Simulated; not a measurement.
An input (plane waves, PAW) for PaAs, relaxed from a CuPt-type start to space group Fm-3m (read at 0.02 Å) that has something wrong with it:

```yaml
crystal:
  lattice:
    - [2.045279498692, 1.180842669218, 3.347245993605]
    - [-2.045279498692, 1.180842669218, 3.347245993605]
    - [0.0, -2.361685338195, 3.34724599369]
  atoms:
    - { symbol: Pa, position: [0.5, 0.5, 0.5], spin: 2.0 }
    - { symbol: As, position: [0.0, 0.0, 0.0] }
basis:
  ecutwfc: 420
  ecutrho_ratio: 4
kpoints:
  mp_grid: { grid: [10, 10, 10] }
hamiltonian:
  xc: pbe
scf:
  occupations: { method: fixed }
  max_iter: 75
output:
  forces: true
  stress: true
magnetization:
  spin_polarized: true
```

Launched as:
```sh
dft run input.yaml --threads 2 --pin off --max-ram 3072MiB --backend cpu --events-out ev --progress --plain --runs-dir out
```

Problem. What is wrong with it?

Solution. Fixed occupations whatever the gap. Against the sound input: scf.occupations: {"method": "gaussian", "width": 0.05} → {"method": "fixed"} (the cap on iterations is only a precaution).

What the program printed:

```
Error: inconsistent input (scf.occupations.method, magnetization): a σ = 0 step fill (method: fixed, or a smearing width below the step floor) with no hard lock on the total moment puts the same N_el/2 bands in each spin channel, which gives a total moment of zero, but the starting moments sum to +2.0000 μB; make the starting moments (crystal.atoms[].spin / magnetization.per_species / magnetization.initial_magnetization) sum to zero, or set magnetization.spin_locking.lock_magnetization: hard with an even integer magnetization.initial_magnetization, or use a smearing method with a finite width, such as fermi_dirac
```

The input was refused before any iteration. It ran for 0.04 s on 2 threads of Arm Neoverse V2, on a shared host, peak memory 0.08 GiB. The run before the change (PBE, 420 eV, 10×10×10 mesh) gave:

| run | P (GPa) | gap on the mesh (eV) | cell moment (μB) | largest force component (eV/Å) |
| --- | --- | --- | --- | --- |
| sound | 0.0 | metal | 0.00 | 0.000 |

The two runs also differ in their start: the sound one had the moments 0.05, 0.00 μB typed, and went on from the state of an earlier run.

This is a trial structure: such lanthanide and actinide compounds mostly take the rock-salt structure.

Of that run: The run wasn't fully tested for a lower electronic state.
